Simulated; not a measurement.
**Notes on NaScSe₂**

```xyz
4
Lattice="1.9335 3.3594 0.0040 -1.9240 3.3539 0.0010 0.0021 -2.2327 6.7814" Properties=species:S:1:pos:R:3 pbc="T T T"
Na   -1.8372    3.4021    0.1475
Se   -0.0575    2.1726    3.2811
Sc   -0.0320   -0.0191    5.1634
Se    0.1394    4.6118    1.9734
```

Single point with PBE, no spin polarisation. Cutoff 420 eV, PAW datasets, 5×6×3 Γ-centred k mesh, fermi-dirac filling (width 0.1 eV).

**Question.** What does the stress say?

**Answer.** The pressure is 10.2 GPa (compression positive), so with the atoms held at these fractions the cell would first expand; the forces are large, so a full relaxation may end otherwise. The principal stresses 9.4, 10.2, 10.9 GPa differ, so its shape would change too.

**Question.** Which element gives electrons and which takes them?

**Answer.** Bader charges in e: Na +0.59, Sc +0.70, Se -0.72 to -0.58. In the mean Sc gives up most and Se takes most.

**Question.** Is it stable against the elements?

**Answer.** 0.35 eV an atom against the elements' usual phases (free molecules for gases, crystals otherwise, with no correction for O₂ or N₂), so at this geometry it isn't bound against them. Relaxing would lower it.

**Question.** Which atom feels the largest force, and which way?

**Answer.** The largest is on Se2: 4.06 eV/Å, components (-0.88, -0.87, 3.87). It makes 107° with the line to a nearest neighbour, Se4 at 2.36 Å.

**Question.** Describe some of the short contacts.

**Answer.** Se–Se at 2.36 Å: least valence density 0.62 e/Å³ and ELF 0.59 there. Na–Sc at 2.79 Å: least valence density 0.09 e/Å³ and ELF 0.08 there. Na–Se at 2.82 Å: least valence density 0.12 e/Å³ and ELF 0.06 there. Both are smooth PAW fields, read partly inside the augmentation spheres.

**Question.** Metal or insulator?

**Answer.** It is a metal, with about 5.3 states/eV a cell as the mean within 0.25 eV of the Fermi level, mostly Sc d (50 %) and Se p (34 %).

Origin: a cell with a point defect, so it need not be a known compound. Caveats: many states at the Fermi level without spin polarisation, so a magnetic state may lie lower; the k mesh is coarse if the cell is a metal; atoms or cell far from equilibrium.

Cost: the run behind this (4 atoms in its input) needed 51 s of wall time on 2 threads (processor not recorded). The program was a development build.
